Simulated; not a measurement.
## Rh, dhcp: geometry optimisation

Level of theory: DFT, PBEsol, plane waves (420 eV) with PAW, scalar-relativistic. The PAW files were generated under PBE, with cores re-solved for the functional.

k-point mesh 13×13×4, Fermi-Dirac smearing 0.1 eV, no spin polarisation. Cell and atoms relax.

Starting structure:

```yaml
crystal:
  lattice:
    - [2.6891940459, 0.0, 0.0]
    - [-1.3445970229, 2.3289103594, 0.0]
    - [0.0, 0.0, 8.7829077538]
  atoms:
    - { symbol: Rh, position: [0.0, 0.0, 0.0] }
    - { symbol: Rh, position: [0.0, 0.0, 0.5] }
    - { symbol: Rh, position: [0.3333333333, 0.6666666667, 0.25] }
    - { symbol: Rh, position: [0.6666666667, 0.3333333333, 0.75] }
hamiltonian:
  xc: pbesol
  pseudopotentials:
    kind: paw
    paw:
      Rh: "pseudopotentials/Rh.paw"
basis:
  ecutwfc: 420
  fft_grid_basis: typed
kpoints:
  mp_grid: { grid: [13, 13, 4], shift: [0, 0, 0] }
magnetization:
  spin_polarized: false
scf:
  occupations: { method: fermi_dirac, width: 0.1 }
relax:
  max_steps: 60
  f_tol: 0.01
  cell: {}
output:
  write_density: true
  write_potential: true
  elf: true
  volumetric_format: npy
```

What cell does the relaxation end in?

P6_3/mmc with a = 2.677 Å, c = 8.732 Å (c/a = 3.262); 13.54 Å³ per atom against 13.75 at the start (-1.5 %).

How much energy does the relaxation gain?

2.8 meV per atom.

Path of the relaxation (the plane waves are chosen anew near the end, which can shift the energy a little):

```json
{"step": "0", "E − E(final) (meV/atom)": "2.83", "V (Å³/atom)": "13.752", "P (GPa)": "-4.27", "max force (eV/Å)": "0.000"}
{"step": "1", "E − E(final) (meV/atom)": "2.42", "V (Å³/atom)": "13.348", "P (GPa)": "4.41", "max force (eV/Å)": "0.000"}
{"step": "2", "E − E(final) (meV/atom)": "-0.11", "V (Å³/atom)": "13.550", "P (GPa)": "-0.13", "max force (eV/Å)": "0.000"}
{"step": "3", "E − E(final) (meV/atom)": "-0.12", "V (Å³/atom)": "13.544", "P (GPa)": "0.00", "max force (eV/Å)": "0.000"}
{"step": "4", "E − E(final) (meV/atom)": "0.00", "V (Å³/atom)": "13.544", "P (GPa)": "0.00", "max force (eV/Å)": "0.000"}
```

The PBEsol relaxation behind this (4 atoms in its input) needed 12 s (wall time) on 2 threads of Intel Xeon Platinum 8581C (Emerald Rapids). The host was shared, and the program was a development build.
